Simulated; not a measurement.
# LuBi: the band gap up the ladder of functionals

How large is the gap of LuBi in the rocksalt structure, if it has one, with PBE, r2SCAN, HSE06? One geometry serves all levels.

Code: an electronic-structure code. PAW datasets, plane waves. No spin polarisation and no zero-point or thermal motion.

## (1) The system as given

The cell was relaxed beforehand with r2SCAN.

Space group Fm-3m (No. 225), cubic; a = 6.204 Å in the conventional setting, 29.85 Å³ an atom. Lu has 6 Bi at 3.10 Å; Bi has 6 Lu at 3.10 Å.

Coordinates:

```
CELL_PARAMETERS angstrom
0.00000 3.10189 3.10189
3.10189 0.00000 3.10189
3.10189 3.10189 0.00000
ATOMIC_POSITIONS crystal
Lu 0.00000 0.00000 0.00000
Bi 0.50000 0.50000 0.50000
```

## (2) Band structure with PBE

input.yaml

```yaml
crystal:
  lattice:
    - [0.0, 3.1018917074, 3.1018917074]
    - [3.1018917074, 0.0, 3.1018917074]
    - [3.1018917074, 3.1018917074, 0.0]
  atoms:
    - { symbol: Lu, position: [0.0, 0.0, 0.0] }
    - { symbol: Bi, position: [0.5, 0.5, 0.5] }
kpoints:
  mp_grid: { grid: [8, 8, 8] }
  band_path:
    path:
      - [[0.0, 0.0, 0.0], [0.5, 0.0, 0.5], [0.625, 0.25, 0.625]]
      - [[0.375, 0.375, 0.75], [0.0, 0.0, 0.0], [0.5, 0.5, 0.5], [0.5, 0.25, 0.75], [0.5, 0.0, 0.5]]
    npoints: 10
hamiltonian:
  xc: pbe
scf:
  occupations: { method: fermi_dirac, width: 0.02 }
  n_extra_bands: 4
output:
  forces: true
  stress: true
  eigenvalues: true
  write_density: true
  write_potential: true
  elf: true
  volumetric_format: npy
```

Run with:

```bash
$ dft run input.yaml --threads 4 --pin off --max-ram 7372MiB --backend cpu --events-out ev --progress --plain --runs-dir out
```

Further steps of the session: r2SCAN at the same geometry; Single point with HSE06.

Q: Predict the outcome of this session. Wanted: for each run, gap; kind; from PBE.

As calculated:

| level | gap (eV) | kind | from PBE (eV) |
| --- | --- | --- | --- |
| PBE | -1.28 | overlap | 0 |
| r2SCAN | -0.97 | overlap | +0.31 |
| HSE06 | -0.94 | overlap, mesh only | +0.34 |

Meshes: PBE 8×8×8, r2SCAN 8×8×8, HSE06 6×6×6. Gaps marked «mesh only» don't see the path that PBE's does.

Every level leaves the bands touching or overlapping. Spin-orbit coupling is left out, though the cell holds Bi (Z = 83); in an element this heavy it can shift bands and gaps by tenths of an eV.

Wall time of the runs with 2 atoms in the input: PBE band structure, 1.8 s; r2SCAN single point, 2.7 s; HSE06 single point, 32 s. They ran on 4 threads of Intel Xeon Platinum 8259CL (Skylake/Cascade Lake). This isn't a like-for-like benchmark. The hosts were shared, so the times are rough. The program was a development build.
